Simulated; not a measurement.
# Notes on NbN

```
CELL_PARAMETERS angstrom
2.19295 2.19295 0.00000
-2.19295 2.19295 0.00000
0.00000 0.00000 4.38589
ATOMIC_POSITIONS crystal
Nb 0.00000 0.00000 0.00000
Nb 0.50000 0.50000 0.50000
N 0.00000 0.00000 0.50000
N 0.50000 0.50000 0.00000
```

Method: r2SCAN, collinear spin; PAW, plane waves to 500 eV, 6×6×4 (shifted by 0.5, 0.5, 0 steps) mesh, fermi-dirac occupations (width 0.1 eV), atoms fixed.

The state carries no moments; the state need not be the lowest.

Formation energy: -1.09 eV an atom against the elements' usual phases (free molecules for gases, crystals otherwise, with no correction for O₂ or N₂), so it is bound against them; other compounds may still compete. Relaxing would lower it.
Charges: Bader charges in e: Nb +1.84, N -1.84. In the mean Nb gives up most and N takes most.
Stress: The pressure is 6.2 GPa (compression positive), so with the atoms held at these fractions the cell would first expand. 
Electronic structure: It is a metal, with about 1.8 states/eV a cell as the mean within 0.25 eV of the Fermi level, mostly Nb d (82 %) and N p (14 %).

Origin: a known structure type with other elements, at an estimated volume, so it need not be a known compound. Caveats: the k mesh is coarse if the cell is a metal.

Run time: the run behind this (4 atoms in its input) took 22 s of wall time on one thread (processor not recorded). The program was a development build.
